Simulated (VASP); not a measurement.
# C₂F₂: convergence, NMR shieldings

C₂F₂, molecule in box, 4 atoms in the cell. LDA, GIPAW shieldings; PAW potentials F, C (LDA set). VASP 6.6.1.

Wanted: isotropic shielding within 0.5 ppm; span within 1 ppm.

Isolated molecule: yes.

POSCAR of the starting run:
```
CF
1.0
    8.3000000000      0.0000000000      0.0000000000
    0.0000000000      8.2900000000      0.0000000000
    0.0000000000      0.0000000000     11.7200000000
F C
2 2
Direct
    0.4818975904      0.5172617612      0.6585238912
    0.5181024096      0.4827382388      0.3414761088
    0.4942710843      0.5054644150      0.5501962445
    0.5057289157      0.4945355850      0.4498037555
```

The series start from ENCUT (eV): 600; Vacuum around the molecule (Å): 8; EDIFF (eV): 1e-7; PREC: Accurate; ALGO: Normal. Each series keeps the choices made before it, and each single choice may use up half of a tolerance.

## ENCUT (eV)

| ENCUT (eV) | Isotropic shielding, largest deviation (ppm) | Span, largest deviation (ppm) |
|---|---|---|
| 400 | 7.57 | 3.3 |
| 500 | 2.92 | 1.1 |
| 600 | 1.06 | 1.2 |
| 700 | 0.52 | 0.6 |
| 800 | 0.18 | 0.2 |
| 1000 (reference) | 0.00 | 0.0 |

Chosen: 800, the loosest value from which every tighter one stays within half of the tolerance.

## Vacuum around the molecule (Å)

| Vacuum around the molecule (Å) | Isotropic shielding, largest deviation (ppm) | Span, largest deviation (ppm) |
|---|---|---|
| 6 | 4.53 | 11.0 |
| 8 | 0.62 | 1.2 |
| 10 | 0.13 | 0.2 |
| 12 (reference) | 0.00 | 0.0 |

Chosen: 10.

## EDIFF (eV)

| EDIFF (eV) | Isotropic shielding, largest deviation (ppm) | Span, largest deviation (ppm) |
|---|---|---|
| 0.0001 | 3.78 | 0.5 |
| 1e-5 | 0.37 | 0.6 |
| 1e-6 | 0.23 | 0.4 |
| 1e-7 (reference) | 0.00 | 0.0 |

Chosen: 1e-6.

## PREC

| PREC | Isotropic shielding, largest deviation (ppm) | Span, largest deviation (ppm) | Time (s) |
|---|---|---|---|
| Accurate | 0.00 | 0.0 | 210 |
| Normal | 0.01 | 0.1 | 115 |

Chosen: Normal, the fastest of those that stay within half of the tolerance.

## ALGO

| ALGO | Isotropic shielding, largest deviation (ppm) | Span, largest deviation (ppm) |
|---|---|---|
| Normal | 0.00 | 0.0 |
| Fast | 0.09 | 0.3 |
| All | 0.06 | 0.3 |

Chosen: Normal.

Also changed on the way: Vacuum (Å): from 8 to 10.

## All choices together

| Input | Isotropic shielding, largest deviation (ppm) | Span, largest deviation (ppm) |
|---|---|---|
| defaults but for LCHIMAG (naive) | 8.74 | 4.1 |
| chosen settings | 0.29 | 0.2 |
| reference settings throughout | 0.00 | 0.0 |

The tolerance is met.

The naive input against the chosen one: PREC left to the program instead of Normal; ENCUT left to the program instead of 800; EDIFF left to the program instead of 1e-6; LASPH left to the program instead of yes; NELM left to the program instead of 120; LNMR_SYM_RED left to the program instead of yes; NLSPLINE left to the program instead of yes; ISMEAR left to the program instead of 0; SIGMA left to the program instead of 0.01.

Values of the reference run: Isotropic shielding: 458.7, 458.7, 119.2, 119.2 ppm; Span: 43.65, 43.65, 250.4, 250.4 ppm.

## The input

INCAR:
```
SYSTEM = CF
GGA = CA ; PREC = Normal
ENCUT = 800 ; EDIFF = 1E-6
LREAL = .False. ; LASPH = .True.
ALGO = Normal ; NELM = 120
LWAVE = .False. ; LCHARG = .False.
LCHIMAG = .True. ; LNMR_SYM_RED = .True.
NLSPLINE = .True. ; ISMEAR = 0
SIGMA = 0.01
```

KPOINTS:
```
k-points
0
Gamma
  1 1 1
```

POSCAR:
```
CF
1.0
   10.3000000000      0.0000000000      0.0000000000
    0.0000000000     10.2900000000      0.0000000000
    0.0000000000      0.0000000000     13.7200000000
F C
2 2
Direct
    0.4854126214      0.5139067055      0.6354154523
    0.5145873786      0.4860932945      0.3645845477
    0.4953834951      0.5044023324      0.5428790077
    0.5046165049      0.4955976676      0.4571209923
```

Commands:
```
cat potpaw_LDA.64/F/POTCAR potpaw_LDA.64/C/POTCAR > POTCAR
mpirun -np 4 vasp_std > vasp.out
```

The chosen input took VASP 6.6.1 115 s on 4 cores (Intel Xeon 6975P-C (Granite Rapids)), a shared host.
